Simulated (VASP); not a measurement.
# CaO in VASP: work function with PBE

Aim: the work function of CaO with PBE.

Everything below comes from runs of VASP 6.6.1. Logs are shortened: lines on timing, memory, paths and dates and some standing lists are left out, and cuts for length are marked.

## 1. Starting point

The cell holds a slab with vacuum, 10 atoms: a = 3.380 Å, b = 4.780 Å, c = 20.760 Å, α = 90.00°, β = 90.00°, γ = 90.00°.

The cell was built by a generator and needn't be a form met in nature.

## 2. Work function, PBE

Contents of INCAR:

```
SYSTEM = CaO
ALGO     = Fast           ! electronic algorithm
DIPOL    = 0.5 0.5 0.500
EDIFF    = 1E-6           ! SCF threshold, eV
ENCUT    = 520            ! plane-wave cutoff, eV
GGA      = PE             ! functional
IDIPOL   = 3            
ISIF     = 2              ! what is computed and relaxed
ISMEAR   = 0              ! smearing method
KPAR     = 4            
LASPH    = .TRUE.         ! aspherical terms in the spheres
LCHARG   = .TRUE.         ! write CHGCAR
LDIPOL   = .TRUE.       
LREAL    = .FALSE.        ! projectors in reciprocal space
LVACPOTAV= .TRUE.       
LVHAR    = .TRUE.       
LWAVE    = .FALSE.        ! write WAVECAR
NELM     = 80             ! most SCF steps
PREC     = Accurate       ! precision mode
SIGMA    = 0.03           ! smearing width, eV
```

Contents of KPOINTS:

```
k-points
0
G
  8 6 1
  0 0 0
```

Contents of POSCAR:

```
CaO                                     
1.0
    3.3799704000      0.0000000000      0.0000000000
    0.0000000000      4.7800000000      0.0000000000
    0.0000000000      0.0000000000     20.7599000000
  Ca              O             
     5     5
Direct
     0.0000000000000000    1.0000000000000000    0.3392394111358167
     0.5000000000000000    0.5000000000000000    0.4143911749139430
     0.0000000000000000    0.0000000000000000    0.5000024100000005
     0.5000000000000000    0.5000000000000000    0.5856136450860578
     1.0000000000000000    1.0000000000000000    0.6607605888641831
     1.0000000000000000    0.5000000000000000    0.3402866342802423
     0.5000000000000000    0.0000000000000000    0.4139985943122981
     0.0000000000000000    0.5000000000000000    0.5000024100000005
     0.5000000000000000    0.0000000000000000    0.5860062256877029
     0.0000000000000000    0.5000000000000000    0.6597133657197578
```

Potentials or basis: VASP PAW PBE potentials, release 64 (Ca_sv, O).

Started as:

```
> cat potpaw_PBE.64/Ca_sv/POTCAR potpaw_PBE.64/O/POTCAR > POTCAR
> mpirun -np 4 vasp_std > vasp.out
```

OUTCAR:

```text
SYSTEM = CaO
   EDIFF = 1E-6
   ENCUT = 520
   GGA = PE
   ISIF = 2
   ISMEAR = 0
   LASPH = .TRUE.
   LREAL = .FALSE.
   NELM = 80
   PREC = Accurate

 ion  position               nearest neighbor table
   1  0.000  0.000  0.339-   7 2.29   7 2.29   6 2.39   6 2.39
   2  0.500  0.500  0.414-   6 2.29   6 2.29   7 2.39   7 2.39   8 2.45   8 2.45
   3  0.000  0.000  0.500-   8 2.39   8 2.39   9 2.46   7 2.46   7 2.46   9 2.46
   4  0.500  0.500  0.586-  10 2.29  10 2.29   9 2.39   9 2.39   8 2.45   8 2.45
   5  0.000  0.000  0.661-   9 2.29   9 2.29  10 2.39  10 2.39
   6  0.000  0.500  0.340-   2 2.29   2 2.29   1 2.39   1 2.39
   7  0.500  0.000  0.414-   1 2.29   1 2.29   2 2.39   2 2.39   3 2.46   3 2.46
   8  0.000  0.500  0.500-   3 2.39   3 2.39   4 2.45   2 2.45   2 2.45   4 2.45
   9  0.500  0.000  0.586-   5 2.29   5 2.29   4 2.39   4 2.39   3 2.46   3 2.46
  10  0.000  0.500  0.660-   4 2.29   4 2.29   5 2.39   5 2.39

  LATTYP: Found a simple orthorhombic cell.
 ALAT       =     3.3799704000
 B/A-ratio  =     1.4142135683
 C/A-ratio  =     6.1420360368

  Lattice vectors:

 A1 = (   3.3799704000,   0.0000000000,   0.0000000000)
 A2 = (   0.0000000000,   4.7800000000,   0.0000000000)
 A3 = (   0.0000000000,   0.0000000000,  20.7599000000)

Analysis of symmetry for initial positions (statically):
=====================================================================
 Subroutine PRICEL returns:
 Original cell was already a primitive cell.

 Routine SETGRP: Setting up the symmetry group for a
 simple orthorhombic supercell.

 Subroutine GETGRP returns: Found  8 space group operations
 (whereof  8 operations were pure point group operations)
 out of a pool of  8 trial point group operations.

The static configuration has the point symmetry D_2h.

Analysis of symmetry for dynamics (positions and initial velocities):
=====================================================================
 Subroutine PRICEL returns:
 Original cell was already a primitive cell.

 Routine SETGRP: Setting up the symmetry group for a
 simple orthorhombic supercell.

 Subroutine GETGRP returns: Found  8 space group operations
 (whereof  8 operations were pure point group operations)
 out of a pool of  8 trial point group operations.

The dynamic configuration has the point symmetry D_2h.

 Subroutine INISYM returns: Found  8 space group operations
 (whereof  8 operations are pure point group operations),
 and found     1 'primitive' translations

----------------------------------------------------------------------------------------

                                     Primitive cell

  volume of cell :     335.4023

  direct lattice vectors                    reciprocal lattice vectors
     3.379970400  0.000000000  0.000000000     0.295860579  0.000000000  0.000000000
     0.000000000  4.780000000  0.000000000     0.000000000  0.209205021  0.000000000
     0.000000000  0.000000000 20.759900000     0.000000000  0.000000000  0.048169789

  length of vectors
     3.379970400  4.780000000 20.759900000     0.295860579  0.209205021  0.048169789

  position of ions in fractional coordinates (direct lattice)
     0.000000000  0.000000000  0.339239411
     0.500000000  0.500000000  0.414391175
     0.000000000  0.000000000  0.500002410
     0.500000000  0.500000000  0.585613645
     0.000000000  0.000000000  0.660760589
     0.000000000  0.500000000  0.340286634
     0.500000000  0.000000000  0.413998594
     0.000000000  0.500000000  0.500002410
     0.500000000  0.000000000  0.586006226
     0.000000000  0.500000000  0.659713366

  ion indices of the primitive-cell ions
   primitive index   ion index
                 1           1
                 2           2
                 3           3
                 4           4
                 5           5
                 6           6
                 7           7
                 8           8
                 9           9
                10          10

----------------------------------------------------------------------------------------

 KPOINTS: k-points

Automatic generation of k-mesh.
 Grid dimensions read from file:
 generate k-points for:    8    6    1

 Generating k-lattice:

  Cartesian coordinates                     Fractional coordinates (reciprocal lattice)
     0.036982572  0.000000000  0.000000000     0.125000000  0.000000000  0.000000000
     0.000000000  0.034867503  0.000000000     0.000000000  0.166666667  0.000000000
     0.000000000  0.000000000  0.048169789     0.000000000  0.000000000  1.000000000

  Length of vectors
     0.036982572  0.034867503  0.048169789

  Shift w.r.t. Gamma in fractional coordinates (k-lattice)
     0.000000000  0.000000000  0.000000000

 Subroutine IBZKPT returns following result:
 ===========================================

 Found     20 irreducible k-points:

 Following reciprocal coordinates:
            Coordinates               Weight
  0.000000  0.000000  0.000000      1.000000
  0.125000  0.000000  0.000000      2.000000
  0.250000  0.000000  0.000000      2.000000
  0.375000  0.000000  0.000000      2.000000
  0.500000  0.000000  0.000000      1.000000
  0.000000  0.166667  0.000000      2.000000
[... 12 lines left out ...]
  0.375000  0.500000  0.000000      2.000000
  0.500000  0.500000  0.000000      1.000000
   k-points           NKPTS =     20   k-points in BZ     NKDIM =     20   number of bands    NBANDS=     48
   number of dos      NEDOS =    301   number of ions     NIONS =     10
   total plane-waves  NPLWV = 161280
   dimension x,y,z NGX =    28 NGY =   36 NGZ =  160
   dimension x,y,z NGXF=    56 NGYF=   72 NGZF=  320
   ions per type =               5   5
   NGX,Y,Z   is equivalent  to a cutoff of  13.77, 12.52, 12.81 a.u.
   NGXF,Y,Z  is equivalent  to a cutoff of  27.54, 25.04, 25.63 a.u.
 SYSTEM =  CaO
   PREC   = accura    normal or accurate (medium, high low for compatibility)
   ISTART =      0    job   : 0-new  1-cont  2-samecut
   ICHARG =      2    charge: 1-file 2-atom 10-const
   ISPIN  =      1    spin polarized calculation?
   LNONCOLLINEAR =      F non collinear calculations
   LSORBIT =      F    spin-orbit coupling
   LASPH  =      T    aspherical Exc in radial PAW
   ENCUT  =  520.0 eV  38.22 Ry    6.18 a.u.   6.28  8.89 38.60*2*pi/ulx,y,z
   NELM   =     80;   NELMIN=  2; NELMDL= -5     # of ELM steps
   EDIFF  = 0.1E-05   stopping-criterion for ELM
   LREAL  =      F    real-space projection
   EDIFFG = 0.1E-04   stopping-criterion for IOM
   NSW    =      0    number of steps for IOM
   IBRION =     -1    ionic relax: 0-MD 1-quasi-New 2-CG
   NFREE  =      0    steps in history (QN), initial steepest desc. (CG)
   ISIF   =      2    stress and relaxation
   ISYM   =      2    0-nonsym 1-usesym 2-fastsym
   POTIM  = 0.5000    time-step for ionic-motion
   TEBEG  =    0.0;   TEEND  =   0.0 temperature during run
   PSTRESS=    0.0 pullay stress
   NELECT =      80.0000    total number of electrons
   NUPDOWN=      -1.0000    fix difference up-down
   EMIN   =  10.00;   EMAX   =-10.00  energy-range for DOS
   EFERMI =   0.00;   METHOD = LEGACY
   ISMEAR =     0;   SIGMA  =   0.03  broadening in eV -4-tet -1-fermi 0-gaus
   EFERMI_NEDOS =   21; number of points for ismear=-14 and -15
   IALGO  =     68    algorithm
   IMIX   =      4    mixing-type and parameters
     AMIX     =   0.40;   BMIX     =  1.00
     AMIX_MAG =   1.60;   BMIX_MAG =  1.00
  volume/ion in A,a.u.               =      33.54       226.34
  Fermi-wavevector in a.u.,A,eV,Ry     =   1.015273  1.918588 14.024602  1.030779
  Thomas-Fermi vector in A             =   2.148549
   LORBIT       =      0    0 simple, 1 ext, 2 COOP (PROOUT), +10 PAW based schemes
   GGA     = PE    functional components
   LHFCALC =     F    Hartree Fock is set to
   AEXX    =    0.0000 exact exchange contribution
   IVDW    =     0    specifies the selected vdW correction
   LEPSILON=     F    determine dielectric tensor
   LRPA    =     F    only Hartree local field effects (RPA)
 non-spin polarized calculation
 RMM-DIIS sequential band-by-band and
 Gauss-broadening in eV      SIGMA  =   0.03
  energy-cutoff  :      520.00
  volume of cell :      335.40
 maximum number of plane-waves:      9076
 NGX is ok and might be reduce to    28
   NGX = 13   NGY = 17   NGZ = 77

 number of electron      79.9999979 magnetization

 dipolmoment           0.000000      0.000000     -0.001905 electrons x Angstroem

 Free energy of the ion-electron system (eV)
  ---------------------------------------------------
  ext. energy  EPLUGINS =         0.00000000
  ---------------------------------------------------
  free energy    TOTEN  =       -60.94492952 eV

  energy without entropy =      -60.94492952  energy(sigma->0) =      -60.94492952

 E-fermi :  -0.5388     XC(G=0):  -5.0664

 val. band max:       -0.7586355639   @ k =   0.0000   0.0000   0.0000
 cond. band min:       1.2173060273   @ k =   0.0000   0.0000   0.0000
 fundamental gap:      1.9759415912
 Fermi energy:        -0.5388065659

 k-point     1 :       0.0000    0.0000    0.0000
  band No.  band energies     occupation
      1     -40.1693      2.00000
      2     -40.1487      2.00000
      3     -39.5738      2.00000
      4     -38.4415      2.00000
      5     -38.4250      2.00000
      6     -21.5818      2.00000
[... 40 lines left out ...]
     47       4.8076      0.00000
     48       5.5494      0.00000

 k-point     2 :       0.1250    0.0000    0.0000
  band No.  band energies     occupation
      1     -40.1641      2.00000
      2     -40.1435      2.00000
      3     -39.5686      2.00000
      4     -38.4364      2.00000
      5     -38.4198      2.00000
      6     -21.5643      2.00000
[... 40 lines left out ...]
     47       4.4057      0.00000
     48       4.5510      0.00000

 k-point     3 :       0.2500    0.0000    0.0000
  band No.  band energies     occupation
      1     -40.1515      2.00000
      2     -40.1309      2.00000
      3     -39.5562      2.00000
      4     -38.4238      2.00000
      5     -38.4072      2.00000
      6     -21.5496      2.00000
[... 40 lines left out ...]
     47       3.6864      0.00000
     48       4.6263      0.00000

 k-point     4 :       0.3750    0.0000    0.0000
  band No.  band energies     occupation
      1     -40.1388      2.00000
      2     -40.1182      2.00000
      3     -39.5437      2.00000
      4     -38.4112      2.00000
      5     -38.3945      2.00000
      6     -21.6387      2.00000
[... 754 lines left out ...]
     47       5.3899      0.00000
     48       5.6074      0.00000

 k-point    19 :       0.3750    0.5000    0.0000
  band No.  band energies     occupation
      1     -40.1378      2.00000
      2     -40.1173      2.00000
      3     -39.5424      2.00000
      4     -38.4102      2.00000
      5     -38.3934      2.00000
      6     -21.6959      2.00000
[... 40 lines left out ...]
     47       5.5442      0.00000
     48       5.7146      0.00000

 k-point    20 :       0.5000    0.5000    0.0000
  band No.  band energies     occupation
      1     -40.1327      2.00000
      2     -40.1121      2.00000
      3     -39.5374      2.00000
      4     -38.4046      2.00000
      5     -38.3879      2.00000
      6     -21.7536      2.00000
[... 40 lines left out ...]
     47       5.4308      0.00000
     48       5.4569      0.00000

------------------------ aborting loop because EDIFF is reached ----------------------------------------

  FORCE on cell =-STRESS in cart. coord.  units (eV):
  Direction    XX          YY          ZZ          XY          YZ          ZX
  --------------------------------------------------------------------------------------
  -------------------------------------------------------------------------------------
  Total        6.7793710     -5.9712960     -0.0201171     -0.0000000      0.0000000      0.0000000
  in kB       32.3842569    -28.5241775     -0.0960971     -0.0000000      0.0000000      0.0000000
  external PRESSURE =       1.2546608 kB  Pullay stress =       0.0000000 kB

 VOLUME and BASIS-vectors are now :
 -----------------------------------------------------------------------------
  energy-cutoff  :      520.00
  volume of cell :      335.40
      direct lattice vectors                 reciprocal lattice vectors
     3.379970400  0.000000000  0.000000000     0.295860579  0.000000000  0.000000000
     0.000000000  4.780000000  0.000000000     0.000000000  0.209205021  0.000000000
     0.000000000  0.000000000 20.759900000     0.000000000  0.000000000  0.048169789

 POSITION                                       TOTAL-FORCE (eV/Angst)
 -----------------------------------------------------------------------------------
      0.00000      0.00000      7.04258        -0.000000      0.000000     -0.001901
      1.68999      2.39000      8.60272        -0.000000      0.000000     -0.006147
      0.00000      0.00000     10.38000        -0.000000      0.000000      0.000000
      1.68999      2.39000     12.15728        -0.000000      0.000000      0.006147
      0.00000      0.00000     13.71732         0.000000      0.000000      0.001901
      0.00000      2.39000      7.06432        -0.000000     -0.000000     -0.009417
      1.68999      0.00000      8.59457        -0.000000      0.000000     -0.004389
      0.00000      2.39000     10.38000        -0.000000      0.000000      0.000000
      1.68999      0.00000     12.16543        -0.000000      0.000000      0.004389
      0.00000      2.39000     13.69558        -0.000000     -0.000000      0.009417
 -----------------------------------------------------------------------------------
    total drift:                                0.000000      0.000000     -0.488366

  FREE ENERGIE OF THE ION-ELECTRON SYSTEM (eV)
  ---------------------------------------------------
  free  energy   TOTEN  =       -60.9449295177 eV

  energy  without entropy=      -60.9449295177  energy(sigma->0) =      -60.94492952

 vacuum level on the upper side and lower side of the slab         2.718         2.739
```

Run time: 2.9 min. Hardware: 4 MPI ranks of Intel Xeon Platinum 8488C (Sapphire Rapids), shared host; peak memory 0.54 GiB.

What came out:

```yaml
Free_energy: -60.9449 eV
Largest_force: 0.009 eV/Å
Band_gap_on_the_k_mesh: 1.98 eV, direct
Ionisation_potential_of_the_upper_face: 3.48 eV
```

Forces on the atoms (eV/Å):
```
Ca   0.000  0.000 -0.002
Ca   0.000  0.000 -0.006
Ca   0.000  0.000  0.000
Ca   0.000  0.000  0.006
Ca   0.000  0.000  0.002
O    0.000  0.000 -0.009
O    0.000  0.000 -0.004
O    0.000  0.000  0.000
O    0.000  0.000  0.004
O    0.000  0.000  0.009
```
